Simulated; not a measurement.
**RbLuS2 (R-3m): the equilibrium volume**

Aim: the volume at which the pressure of RbLuS2 (R-3m) vanishes. The start comes from a prototype table, not from a measured structure.

Computed with an electronic-structure code (DFT PBE, scalar-relativistic, plane waves, PAW, unless a step's input says otherwise).

3 further runs of the same task are left out: 3 set aside as unsound or not needed.

### 1 The system as given

The structure is trigonal, space group R-3m (No. 166). The conventional cell has a = 4.071 Å, b = 4.071 Å, c = 22.169 Å, α = 90.00°, β = 90.00°, γ = 120.00°. Rb (site symmetry -3m) is surrounded by 6 S at 3.23 Å. Lu (site symmetry -3m) is surrounded by 6 S at 2.78 Å. S (site symmetry 3m) has 3 Lu at 2.78 Å and 3 Rb at 3.23 Å as nearest neighbours.

Structure file:

```cif
data_structure
_symmetry_space_group_name_H-M 'P 1'
_symmetry_Int_Tables_number 1
_cell_length_a 7.7544
_cell_length_b 7.7544
_cell_length_c 7.7544
_cell_angle_alpha 30.436
_cell_angle_beta 30.436
_cell_angle_gamma 30.436
_cell_volume 106.06
loop_
_atom_site_label
_atom_site_type_symbol
_atom_site_fract_x
_atom_site_fract_y
_atom_site_fract_z
_atom_site_occupancy
Rb1 Rb 0.50000 0.50000 0.50000 1
Lu1 Lu 0.00000 0.00000 0.00000 1
S1 S 0.26670 0.26670 0.26670 1
S2 S 0.73330 0.73330 0.73330 1
```

### 2 The first run (PBE, 6×6×6 mesh)

File input.yaml:

```yaml
crystal:
  lattice:
    - [2.03549346, 1.1751927, 7.38961799]
    - [-2.03549346, 1.1751927, 7.38961799]
    - [0.0, -2.35038539, 7.38961799]
  atoms:
    - { symbol: Rb, position: [0.5, 0.5, 0.5] }
    - { symbol: Lu, position: [0.0, 0.0, 0.0] }
    - { symbol: S, position: [0.2667, 0.2667, 0.2667] }
    - { symbol: S, position: [0.7333, 0.7333, 0.7333] }
basis:
  ecutwfc: 420
kpoints:
  mp_grid: { grid: [6, 6, 6] }
hamiltonian:
  xc: pbe
scf:
  occupations: { method: gaussian, width: 0.1 }
output:
  forces: true
  stress: true
  eigenvalues: true
```

Command:

```bash
$ dft run input.yaml --threads 8 --pin off --max-ram 14336MiB --backend cpu --events-out ev --progress --plain --runs-dir out
```

What it wrote:

```text
Warning: RAYON_NUM_THREADS=8 ignored (pool sized by the plan → 8); use --threads N
basis.fft_grid_basis auto: the FFT boxes are laid along the combinations [[1, 0, -1], [0, 1, -1], [0, 0, 1]] of the cell's own vectors, 4.071, 4.071 and 7.754 Å long. The dense box has 30×30×54 points. Along the cell's own vectors, as sized, it would have 54×54×54, 3.24 times as many. Of the 12 symmetry operations that the crystal satisfies within crystal.symmetry.tolerance (time reversal apart; of a slab, those that keep its plane) the dense box along the cell's own vectors carries 12, and the one as laid loses 8 of those. basis.fft_grid_basis: typed keeps the cell's own vectors: state it where this run's energies or levels are differenced outside the engine with another run's, or held beside a run that keeps those vectors.
Engine: dft, aarch64-unknown-linux-gnu
Pseudopotentials: kind: paw
Pseudopotential: Rb, paw, valence charge 9, recommended cutoff 420 eV (normal), Rb.paw
Pseudopotential: Lu, paw, valence charge 25, recommended cutoff 420 eV (normal), Lu.paw
Pseudopotential: S, paw, valence charge 6, recommended cutoff 420 eV (normal), S.paw
Functional definition: PBE
  parameter kappa = 0.804
  parameter beta = 0.06672455060314922
  exchange = pbe_x(kappa = kappa, mu = beta*pi^2/3)
  correlation = pbe_c(beta = beta)
Crystal: 4 atoms, lattice volume = 106.060 Å³
Basis set: ecut = 420 eV, 2041 PW (Γ), FFT grids on a1−a3, a2−a3, a3, exchange–correlation on 60×60×108 points (8 copies of the dense FFT grid, shifted against one another)
Bands: 28, of which v1, the nominal top of the filled ones, is band 23 counted from 1 (22 counted from 0)
Symmetry: 12 space group operations
Space group: R-3m (ITA 166), of the structure as read, at distance tolerance 4.7e-5 Å
k-points: 32 of 216
Non-local potential: Rb, projectors of the file, l = 0: 3, l = 1: 2, l = 2: 2
Non-local potential: Lu, projectors of the file, l = 0: 3, l = 1: 2, l = 2: 2, l = 3: 3
Non-local potential: S, projectors of the file, l = 0: 2, l = 1: 2, l = 2: 2
PAW form: soft (Blöchl's): semilocal exchange-correlation on the pseudo side does not see the compensation charge
PAW one-centre angular grid: Rb, 110 points (default); XC on 64 Gauss nodes
PAW one-centre angular grid: Lu, 590 points (default); XC on 64 Gauss nodes
PAW one-centre angular grid: S, 110 points (default); XC on 64 Gauss nodes
Initial density: superposition of atomic densities (neutral atoms: chi_scale 0, normalization atom), corrected by the library's trained network
Initial wavefunctions: pseudopotential atomic-orbital guess
Functional: x = pbe(κ = 0.804, μ = 0.2195149727645171), c = pbe(β = 0.06672455060314922)
SCF iter   1: F=—  HF=-19811.096858 eV  |F-HF|=—  |Δ(HF+E_count)|=         —  Δρ=7.23e-4  dr2=7.44e-4  ethr=1.77e-3  ⟨swp⟩=7.2  Hψ=4394  notcnv=0
preconditioner: auto → Resta (q_TF=auto, 2.374 Å⁻¹)  ε∞=6.1  [insulator: Δε(μ)=2.352 eV  Ē_g=9.611 eV  σ=0.100 eV  W_gap=1.00  n_scr=28 (ndim 8)  ℏωp=21.6 eV  f_vac=0.049  D(μ)=0.00/eV (n_scr^D=0)  ε∞_Penn≈6.1]
SCF iter   2: F=—  HF=-19811.096791 eV  |F-HF|=—  |Δ(HF+E_count)|=   6.76e-5  Δρ=5.56e-4  dr2=2.35e-4  ethr=1.62e-6  ⟨swp⟩=3.2  Hψ=2555  notcnv=0
SCF iter   3: F=—  HF=-19811.096351 eV  |F-HF|=—  |Δ(HF+E_count)|=   4.40e-4  Δρ=2.80e-4  dr2=9.28e-5  ethr=5.11e-7  ⟨swp⟩=3.0  Hψ=1772  notcnv=0
automatic band count: iteration 3 solves 27 bands in place of 28: the levels show a gap, and the empty bands left out lie too high to hold charge; the band table lists the bands solved (type scf.n_extra_bands for more)
SCF iter   4: F=—  HF=-19811.096388 eV  |F-HF|=—  |Δ(HF+E_count)|=   3.70e-5  Δρ=8.27e-5  dr2=5.95e-6  ethr=2.02e-7  ⟨swp⟩=2.0  Hψ=1600  notcnv=0
SCF iter   5: F=—  HF=-19811.096388 eV  |F-HF|=—  |Δ(HF+E_count)|=   1.08e-8  Δρ=3.98e-5  dr2=1.40e-6  ethr=1.29e-8  ⟨swp⟩=2.7  Hψ=1584  notcnv=0
SCF iter   6: F=—  HF=-19811.096388 eV  |F-HF|=—  |Δ(HF+E_count)|=   4.67e-7  Δρ=1.28e-5  dr2=1.01e-7  ethr=3.05e-9  ⟨swp⟩=2.0  Hψ=1600  notcnv=0
SCF iter   7: F=-19811.096387 eV  HF=-19811.096387 eV  |F-HF|=1.05e-9  |Δ(HF+E_count)|=   4.45e-7  Δρ=2.14e-6  dr2=5.57e-9  ethr=2.17e-10  ⟨swp⟩=8.9  Hψ=5474  notcnv=0
SCF 1 converged in 7 iterations: F = -19811.096387 eV  dr2 = 5.57e-9
SCF converged after 7 iterations
Free energy (F): -19811.096387 eV
Harris-Foulkes:  -19811.096387 eV  (|F-HF|=1.05e-9)
Internal energy: -19811.096387 eV  (E = F + TS)
E sigma→0 (E₀):  -19811.096387 eV
Fermi energy:    7.984782 eV
--- Per-component energies (eV) ---
  E_band       = -177.088005
  E_kinetic    = 824.400134
  E_local      = -9612.097560  (includes V_loc(G=0)·N_el)
  E_nonlocal   = 805.758974
  E_hartree    = 4034.612556
  E_xc         = -544.969138
  E_vxc        = -572.624526  (∫ρ·V_xc dr)
  E_paw        = -11191.791174  (= ΣΔE_a)
  E_vpaw       = 308.251417  (= ΣTr[D̂ρ^β])
  E_aug_tail   = 0.000039  (compensation charges beyond the density's cutoff)
  E_ewald      = -4127.010218
  E_smearing   = -0.000000  (= −TS)
  E_closure    = -0.000000  (closes the sum)
  Σ components = -19811.096387   (vs F -19811.096387, Δ=0.00e0)
--- Forces (eV/Å), atoms counted from 1 ---
  atom   1  Rb     0.00000000    -0.00000000    -0.00000000
  atom   2  Lu    -0.00000000     0.00000000     0.00000000
  atom   3  S     -0.00000000     0.00000000     0.63638079
  atom   4  S      0.00000000    -0.00000000    -0.63638079
  max |Σ_I F_I| component: 1.11e-16 eV/Å
--- Stress (GPa, compression-positive) ---
       -1.806791       0.000000      -0.000000
        0.000000      -1.806791       0.000000
       -0.000000       0.000000       0.932379
  P = ⅓ Tr σ = -0.8937 GPa (-8.937 kbar)
--- Band table (eV; the first three rows and the last of 32) ---
  k-point 0: bands = ["-48.3685", "-19.0805", "-18.9736", "-18.9736", "-18.7349", "-4.6300", "-4.3253", "-2.6803", "-2.6803", "-2.2816", "2.8897", "2.8897", "2.9091", "2.9166", "2.9260", "2.9260", "2.9595", "3.8437", "5.2565", "5.2565", "6.7266", "6.8031", "6.8031", "10.2695", "10.5264", "10.5264", "10.6081"]
  k-point 1: bands = ["-48.3681", "-19.0761", "-18.9957", "-18.9784", "-18.7225", "-4.5181", "-4.2454", "-2.7790", "-2.7148", "-2.3854", "2.8897", "2.8960", "2.9086", "2.9162", "2.9227", "2.9254", "2.9502", "4.1242", "5.0615", "5.3364", "5.8219", "6.5121", "6.6243", "10.2013", "11.0364", "11.0399", "11.2971"]
  k-point 2: bands = ["-48.3672", "-19.0676", "-19.0391", "-18.9882", "-18.6977", "-4.3223", "-4.0727", "-2.9130", "-2.7825", "-2.5832", "2.8979", "2.9054", "2.9061", "2.9153", "2.9252", "2.9349", "2.9371", "4.1201", "4.7013", "5.2722", "5.4779", "6.0726", "6.2396", "9.7815", "11.6980", "11.8027", "11.8849"]
  k-point 31: bands = ["-48.3685", "-19.0818", "-18.9736", "-18.9736", "-18.7333", "-4.9031", "-3.8655", "-2.6805", "-2.6805", "-2.5176", "2.8889", "2.8889", "2.8963", "2.9125", "2.9259", "2.9259", "2.9595", "4.3344", "5.3219", "5.3219", "5.8839", "6.6677", "6.6677", "10.4280", "10.6097", "10.6097", "11.5038"]
```

Run time: 2.1 s. Hardware: 8 threads of Arm Neoverse N1, shared host; peak memory 0.53 GiB.

This gives: volume 26.515 Å³/atom, pressure -0.89 GPa, mesh gap 2.37 eV.

### 3 Full relaxation (PBE, 6×6×6 mesh)

Edit input.yaml of step 2 so:

```diff
@@ -22 +22,6 @@
   eigenvalues: true
+relax:
+  adjacent_minimum: "off"
+  f_tol: 0.05
+  max_steps: 80
+  cell: { stress_tol: 0.5 }
```

Command:

```bash
$ dft run input.yaml --threads 8 --pin off --max-ram 14336MiB --backend cpu --events-out ev --progress --plain --runs-dir out
```

What it wrote:

```text
Warning: RAYON_NUM_THREADS=8 ignored (pool sized by the plan → 8); use --threads N
basis.fft_grid_basis auto: the FFT boxes are laid along the combinations [[1, 0, -1], [0, 1, -1], [0, 0, 1]] of the cell's own vectors, 4.071, 4.071 and 7.754 Å long. The dense box has 30×30×54 points. Along the cell's own vectors, as sized, it would have 54×54×54, 3.24 times as many. Of the 12 symmetry operations that the crystal satisfies within crystal.symmetry.tolerance (time reversal apart; of a slab, those that keep its plane) the dense box along the cell's own vectors carries 12, and the one as laid loses 8 of those. basis.fft_grid_basis: typed keeps the cell's own vectors: state it where this run's energies or levels are differenced outside the engine with another run's, or held beside a run that keeps those vectors.
[... 10 set-up lines as earlier in the session ...]
Crystal: 4 atoms, lattice volume = 106.060 Å³
Basis set: ecut = 420 eV, 2041 PW (Γ), FFT grids on a1−a3, a2−a3, a3, exchange–correlation on 60×60×108 points (8 copies of the dense FFT grid, shifted against one another)
Bands: 28, of which v1, the nominal top of the filled ones, is band 23 counted from 1 (22 counted from 0)
[... 2 set-up lines as earlier in the session ...]
k-points: 32 of 216
[... 10 set-up lines as earlier in the session ...]
SCF iter   1: F=—  HF=-19811.096858 eV  |F-HF|=—  |Δ(HF+E_count)|=         —  Δρ=7.23e-4  dr2=7.44e-4  ethr=1.77e-3  ⟨swp⟩=7.2  Hψ=4394  notcnv=0
preconditioner: auto → Resta (q_TF=auto, 2.374 Å⁻¹)  ε∞=6.1  [insulator: Δε(μ)=2.352 eV  Ē_g=9.611 eV  σ=0.100 eV  W_gap=1.00  n_scr=28 (ndim 8)  ℏωp=21.6 eV  f_vac=0.049  D(μ)=0.00/eV (n_scr^D=0)  ε∞_Penn≈6.1]
SCF iter   2: F=—  HF=-19811.096792 eV  |F-HF|=—  |Δ(HF+E_count)|=   6.67e-5  Δρ=5.56e-4  dr2=2.35e-4  ethr=1.62e-6  ⟨swp⟩=3.2  Hψ=2555  notcnv=0
SCF iter   3: F=—  HF=-19811.096352 eV  |F-HF|=—  |Δ(HF+E_count)|=   4.40e-4  Δρ=2.80e-4  dr2=9.28e-5  ethr=5.11e-7  ⟨swp⟩=3.0  Hψ=1772  notcnv=0
SCF iter   4: F=—  HF=-19811.096388 eV  |F-HF|=—  |Δ(HF+E_count)|=   3.63e-5  Δρ=8.27e-5  dr2=5.96e-6  ethr=2.02e-7  ⟨swp⟩=2.0  Hψ=1600  notcnv=0
SCF iter   5: F=—  HF=-19811.096388 eV  |F-HF|=—  |Δ(HF+E_count)|=   2.66e-9  Δρ=3.98e-5  dr2=1.40e-6  ethr=1.29e-8  ⟨swp⟩=2.7  Hψ=1584  notcnv=0
SCF iter   6: F=—  HF=-19811.096388 eV  |F-HF|=—  |Δ(HF+E_count)|=   4.59e-7  Δρ=1.29e-5  dr2=1.02e-7  ethr=3.05e-9  ⟨swp⟩=2.0  Hψ=1600  notcnv=0
SCF iter   7: F=-19811.096387 eV  HF=-19811.096387 eV  |F-HF|=1.08e-9  |Δ(HF+E_count)|=   4.49e-7  Δρ=2.16e-6  dr2=5.62e-9  ethr=2.17e-10  ⟨swp⟩=11.1  Hψ=5985  notcnv=0
SCF 1 converged in 7 iterations: F = -19811.096387 eV  dr2 = 5.62e-9
relax step   1: F+E_penalty+E_count = -19811.09638713 eV  Δ(F+E_penalty+E_count) = +0.000e0 eV  max|allowed force component| = 6.364e-1 eV/Å  Δτ_max = 0.0000 Å  P = -0.894 GPa  Ω = 106.060 Å³  (7 SCF iters, dr2 threshold 1.00e-7 eV, accepted)
[... 15 lines left out ...]
relax step   2: F+E_penalty+E_count = -19811.12286679 eV  Δ(F+E_penalty+E_count) = -2.648e-2 eV  max|allowed force component| = 6.891e-1 eV/Å  Δτ_max = 0.1431 Å  P = +2.171 GPa  Ω = 104.239 Å³  energy of the carried Pulay correction = +1.999e-4 eV  (8 SCF iters, dr2 threshold 4.00e-7 eV, accepted)
[... 12 lines left out ...]
relax step   3: F+E_penalty+E_count = -19811.18112727 eV  Δ(F+E_penalty+E_count) = -5.826e-2 eV  max|allowed force component| = 7.329e-2 eV/Å  Δτ_max = 0.0726 Å  P = +0.047 GPa  Ω = 105.879 Å³  energy of the carried Pulay correction = +1.972e-5 eV  (7 SCF iters, dr2 threshold 4.00e-7 eV, accepted)
[... 9 lines left out ...]
relax step   4: F+E_penalty+E_count = -19811.18192041 eV  Δ(F+E_penalty+E_count) = -7.931e-4 eV  max|allowed force component| = 2.859e-3 eV/Å  Δτ_max = 0.0090 Å  P = +0.044 GPa  Ω = 106.167 Å³  energy of the carried Pulay correction = -1.166e-5 eV  (5 SCF iters, dr2 threshold 3.36e-7 eV, accepted)
[... 9 lines left out ...]
relax step   5: F+E_penalty+E_count = -19811.18199821 eV  Δ(F+E_penalty+E_count) = -7.780e-5 eV  max|allowed force component| = 2.840e-3 eV/Å  Δτ_max = 0.0000 Å  P = +0.045 GPa  Ω = 106.167 Å³  stress off target by 9.42e-2 GPa  SCF on the basis re-selected at this cell (its energy is not comparable with the rows above)  (4 SCF iters)
basis re-selected at this cell: Δ(F+E_penalty+E_count) = -7.780e-5 eV, ΔP = +0.001 GPa vs the last step (what re-selecting the basis moved, of the pressure what is left beyond the Pulay correction that the steps carried, after the strain that the cell walked since its last selection, with what the two solves' SCF thresholds leave and, on support functions, any second-order correction that the steps lacked; it is no measure of the basis error at this ecutwfc). The dense FFT grid was sized anew with the basis: this SCF ran on 27×27×54 points, the steps before it on 30×30×54, so part of this shift can come from that change (see relax.cell in the input reference). This SCF's stress stands 9.42e-2 GPa from its target on what of the cell is left free (relax.cell.stress_tol is 5.00e-1 GPa) and its largest allowed force component is 2.84e-3 eV/Å (relax.f_tol is 5.00e-2 eV/Å): within both
SCF converged after 4 iterations
Free energy (F): -19811.181998 eV
Harris-Foulkes:  -19811.181998 eV  (|F-HF|=4.00e-8)
Internal energy: -19811.181998 eV  (E = F + TS)
E sigma→0 (E₀):  -19811.181998 eV
Fermi energy:    8.133918 eV
--- Per-component energies (eV) ---
  E_band       = -172.652626
  E_kinetic    = 826.037825
  E_local      = -9864.995116  (includes V_loc(G=0)·N_el)
  E_nonlocal   = 805.591134
  E_hartree    = 4163.214565
  E_xc         = -545.555047
  E_vxc        = -573.406276  (∫ρ·V_xc dr)
  E_paw        = -11192.007230  (= ΣΔE_a)
  E_vpaw       = 307.690424  (= ΣTr[D̂ρ^β])
  E_aug_tail   = 0.000033  (compensation charges beyond the density's cutoff)
  E_ewald      = -4003.468162
  E_smearing   = -0.000000  (= −TS)
  E_closure    = 0.000000  (closes the sum)
  Σ components = -19811.181998   (vs F -19811.181998, Δ=0.00e0)
--- Forces (eV/Å), atoms counted from 1 ---
  atom   1  Rb    -0.00000000     0.00000000    -0.00000000
  atom   2  Lu     0.00000000    -0.00000000     0.00000000
  atom   3  S      0.00000000     0.00000000     0.00283952
  atom   4  S      0.00000000    -0.00000000    -0.00283952
  max |Σ_I F_I| component: 1.31e-31 eV/Å
--- Stress (GPa, compression-positive) ---
        0.020158       0.000000       0.000000
        0.000000       0.020158       0.000000
        0.000000       0.000000       0.094243
  P = ⅓ Tr σ = 0.0449 GPa (0.449 kbar)
--- Band table (eV; the first three rows and the last of 32) ---
  k-point 0: bands = ["-48.0528", "-19.0965", "-18.7875", "-18.6783", "-18.6783", "-4.6790", "-4.2872", "-2.9987", "-2.9987", "-2.5892", "3.1841", "3.1841", "3.2049", "3.2183", "3.2350", "3.2350", "3.2679", "3.8094", "5.2964", "5.2964", "6.7106", "6.9703", "6.9703", "10.1372", "10.6556", "10.7210", "10.7210", "12.5258"]
[... 3 lines left out ...]
--- Relaxed structure (4 steps of the walk, 4 accepted, 1 SCFs on fresh bases) ---
  F+E_penalty+E_count = -19811.18199821 eV   max|allowed force component| = 2.840e-3 eV/Å   (the final SCF, on the basis selected at the relaxed cell)
  cell:  # Å, volume = 106.1673 Å³
    - [2.001075135452627, 1.1553212698484765, 7.653733381869051]
    - [-2.001075135452627, 1.1553212698484765, 7.653733381869051]
    - [2.662599528024829e-33, -2.310642534518246, 7.6537333826507705]
  atoms:
    - { symbol: Rb, position: [0.5, 0.5, 0.4999999999999999] }
    - { symbol: Lu, position: [-4.499402625057823e-19, -4.499402625057824e-19, -4.499402641503173e-19] }
    - { symbol: S, position: [0.270287567466808, 0.270287567466808, 0.27028756746680793] }
    - { symbol: S, position: [0.7297124325331921, 0.7297124325331921, 0.7297124325331917] }
```

Wall time 8.8 s (8 threads of Arm Neoverse N1, shared host); peak memory 0.57 GiB.

Relaxation path:

```
step  energy from step 1 (meV/atom)  largest force component (eV/Å)  pressure (GPa)  volume (Å³/atom)
   1                            0.0                           0.636           -0.89            26.515
   2                           -6.6                           0.689            2.17            26.060
   3                          -21.2                           0.073            0.05            26.470
   4                          -21.4                           0.003            0.04            26.542
   5                          -21.4                           0.003            0.04            26.542
```

Step 1 is the start. Step 5 repeats the geometry before it on a plane-wave basis chosen anew for the final cell, which leaves the energy as it was. The run keeps the 12 symmetry operations that it found, so it can't reach a distortion that breaks them.

Read off: volume 26.542 Å³/atom, pressure 0.04 GPa, gap on the mesh 2.33 eV.

(Continued in part 2 of 2.)
